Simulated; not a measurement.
Computed with DFT PBE, scalar-relativistic, plane waves, PAW. Several structures of In₃SbO₄ were relaxed, and the powder pattern of one of them was computed from 10° to 70° in 2θ (λ = 1.5406 Å; lines under 1 % are left out).

Cu Kα1 powder pattern (kinematic, no thermal factors).
```tsv
2θ (°)	relative intensity
16.08	4
27.06	73
31.71	95
32.48	62
35.67	31
38.70	100
45.40	39
49.01	19
50.67	1
53.03	18
55.99	15
56.93	30
57.46	22
63.12	27
63.26	13
63.58	17
65.09	7
66.24	15
68.03	5
68.18	10
```

Question: Which structure gives it?
A. Space group P1 (No. 1), triclinic, a = 5.253 Å, b = 5.622 Å, c = 5.726 Å, α = 105.4°, β = 94.1°, γ = 106.4°. In on its first site has 4 O at 2.04–2.10 Å; Sb has 1 O at 2.01 Å, 2 In at 2.89–3.03 Å and 1 O at 3.03 Å; O on its first site has 3 In at 2.04–2.17 Å; 5 more sites not described.
B. Space group P4/mmm (No. 123), tetragonal, a = 3.867 Å, c = 9.062 Å. In on a site of symmetry 4mm is surrounded by 4 O at 2.12 Å, 4 In at 3.51 Å and 4 Sb at 3.59 Å; around Sb lie 8 In at 3.59 Å, 8 O at 3.74 Å and 4 Sb at 3.87 Å; around O lie 2 In at 2.12 Å, 2 In at 2.35 Å, 5 O at 2.67–2.73 Å and 2 Sb at 3.74 Å; 1 more site not described.
C. Space group Pmm2 (No. 25), orthorhombic, a = 3.282 Å, b = 3.451 Å, c = 11.017 Å. In on its first site is surrounded by 1 O at 2.20 Å and 4 O at 2.41 Å; around Sb lie 1 O at 2.06 Å and 4 O at 2.43 Å; O on its first site has 1 Sb at 2.06 Å and 4 In at 2.49 Å; 5 more sites not described.

Answer: C. Its strongest line, at 2θ = 38.70°, has d = λ/(2 sin θ) = 2.325 Å and is the (1 1 1) reflection of the conventional Pmm2 cell with a = 3.282 Å, b = 3.451 Å, c = 11.017 Å. The others have their strongest lines at 27.7° (A); 30.4° (B).

The cells needn't be stable.
